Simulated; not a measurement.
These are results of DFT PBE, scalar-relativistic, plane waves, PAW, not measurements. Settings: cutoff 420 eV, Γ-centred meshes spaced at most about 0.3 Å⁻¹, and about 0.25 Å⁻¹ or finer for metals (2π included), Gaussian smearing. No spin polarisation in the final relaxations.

These are static total energies at zero pressure.

Two forms of ZnCd₂S were relaxed alike.

A.

```cif
data_structure
_symmetry_space_group_name_H-M 'P6/mmm'
_symmetry_Int_Tables_number 191
_cell_length_a 2.9240
_cell_length_b 2.9240
_cell_length_c 11.4229
_cell_angle_alpha 90.000
_cell_angle_beta 90.000
_cell_angle_gamma 120.000
_cell_volume 84.58
loop_
_atom_site_label
_atom_site_type_symbol
_atom_site_symmetry_multiplicity
_atom_site_Wyckoff_symbol
_atom_site_fract_x
_atom_site_fract_y
_atom_site_fract_z
_atom_site_occupancy
Zn1 Zn 1 b 0.00000 0.00000 0.50000 1
Cd1 Cd 2 e 0.00000 0.00000 0.24173 1
S1 S 1 a 0.00000 0.00000 0.00000 1
```

B.

```cif
data_structure
_symmetry_space_group_name_H-M 'P4/mmm'
_symmetry_Int_Tables_number 123
_cell_length_a 3.8234
_cell_length_b 3.8234
_cell_length_c 6.1656
_cell_angle_alpha 90.000
_cell_angle_beta 90.000
_cell_angle_gamma 90.000
_cell_volume 90.13
loop_
_atom_site_label
_atom_site_type_symbol
_atom_site_symmetry_multiplicity
_atom_site_Wyckoff_symbol
_atom_site_fract_x
_atom_site_fract_y
_atom_site_fract_z
_atom_site_occupancy
Zn1 Zn 1 c 0.50000 0.50000 0.00000 1
Cd1 Cd 1 a 0.00000 0.00000 0.00000 1
Cd2 Cd 1 d 0.50000 0.50000 0.50000 1
S1 S 1 b 0.00000 0.00000 0.50000 1
```

Problem. Which would you expect to be lower, and how large is the difference?

Solution. B is lower, by 265 meV/atom. A has space group P6/mmm (No. 191), 21.1 Å³/atom and no gap on its mesh; B has space group P4/mmm (No. 123), 22.5 Å³/atom and no gap. Counting Cd or Zn atoms around S (for each partner element, those within 1.25 times its shortest distance or 1.15 times the sum of covalent radii, where it is the nearest in units of that sum or under 1.3; a plus sign parts groups by distance over the sum of covalent radii), A has S 2 and B has S 4+2. The lower one is the more open, so pressure narrows the difference. Both come from invented guesses. A third cell relaxed alike, in P6_3/mmc, lies 64 meV/atom below the lower of the two.

Cells relaxed within their symmetry can be saddle points.

Run times: 3 of the runs behind this (PBE cell relaxation; inputs of 4 to 8 atoms) took 2 to 2.8 min of wall time each, on one thread of Intel Xeon Platinum 8259CL (Skylake/Cascade Lake). Launch command: `dft run input.yaml --threads 1 --pin off --max-ram 2560MiB --backend cpu --events-out ev --progress --plain --runs-dir out`. The hosts were shared, so the times are rough. The program was a development build.
